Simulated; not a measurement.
Equation of state of osmium, bcc

Method: DFT, PBEsol, plane waves (420 eV) with PAW, scalar-relativistic. The PAW files were generated under PBE, with cores re-solved for the functional.

The cell is scaled uniformly from the relaxed one, with fractional coordinates and shape fixed. Energies are extrapolated to zero smearing, pressures are those at the given smearing. Magnetic state: spin not included.

| V (Å³/atom) | E − E₀ (meV/atom) | P (GPa) |
| --- | --- | --- |
| 12.641 | 311.4 | 66.06 |
| 13.215 | 126.3 | 38.89 |
| 13.790 | 28.4 | 17.27 |
| 14.364 | -0.1 | 0.07 |
| 14.939 | 26.7 | -13.60 |
| 15.514 | 97.2 | -24.42 |
| 16.088 | 202.4 | -32.95 |

Fit a third-order Birch-Murnaghan equation.

V₀ = 14.35 Å³/atom, B₀ = 384 GPa, B₀′ = 4.7.

Time and hardware: 7 timed runs behind this (PBEsol equation of state) took 0.86 to 1.2 s of wall time each (median 0.89 s), on 2 threads of Arm Neoverse V1. The hosts were shared, and the program was a development build.
